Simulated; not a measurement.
## TiSb2 (CdI2-type structure)

The computed numbers are results of PBE, scalar-relativistic (no spin polarisation) in a plane-wave PAW code at 420 eV, 10×10×6 k-mesh, Gaussian smearing of 0.05 eV; PAW files: the program's generated set soft_2.

```yaml
crystal:
  lattice:
    - [3.43531, 0.00000, 0.00000]
    - [-1.71766, 2.97507, 0.00000]
    - [0.00000, 0.00000, 6.81130]
  atoms:
    - { symbol: Ti, position: [0.00000, 0.00000, 0.00000] }
    - { symbol: Sb, position: [0.33333, 0.66667, 0.29750] }
    - { symbol: Sb, position: [0.66667, 0.33333, 0.70250] }
```

This is a trial structure; measured cells of the compound in the Crystallography Open Database are in space group I4/mcm.

The cell above was scaled in volume, and shape and atoms were relaxed at each volume within its symmetry. Energies are counted from the cell above.

At this volume the pressure is 0.00 GPa.

```csv
V (Å³/atom),ΔE (meV/atom),P (GPa)
21.93,14.1,3.9
22.28,7.0,2.7
22.74,?,?
23.20,0.0,0.0
23.67,1.4,-1.0
24.13,5.3,-1.7
24.83,-3.7,0.7
25.52,-5.4,0.2
```

(1) Fill in the withheld row.

(2) Can a bulk modulus be trusted from these points?

Answers:

(1) ΔE (meV/atom): 1.6, P (GPa): 1.2.

(2) No. A third-order Birch–Murnaghan fit leaves a scatter of 1.97 meV/atom or an implausible B0′ (58.8): the points don't lie on one smooth branch, as happens when the electronic, magnetic or structural state changes along the curve, or when mesh and smearing noise in a metal outweighs the curvature.

These numbers lack spin–orbit coupling.

Wall-clock times with 3 atoms in the input, where recorded: PBE fixed-volume relaxation (7 runs), 14 to 55 s each; PBE single point, 25 s. They ran on 2 threads of Arm Neoverse V1. Launch command: `dft run input.yaml --threads 2 --pin off --max-ram 2662MiB --backend cpu --events-out ev --progress --plain --runs-dir out`. The times give a sense of scale, and aren't a controlled comparison. The hosts were shared with other jobs. The program was a development build.
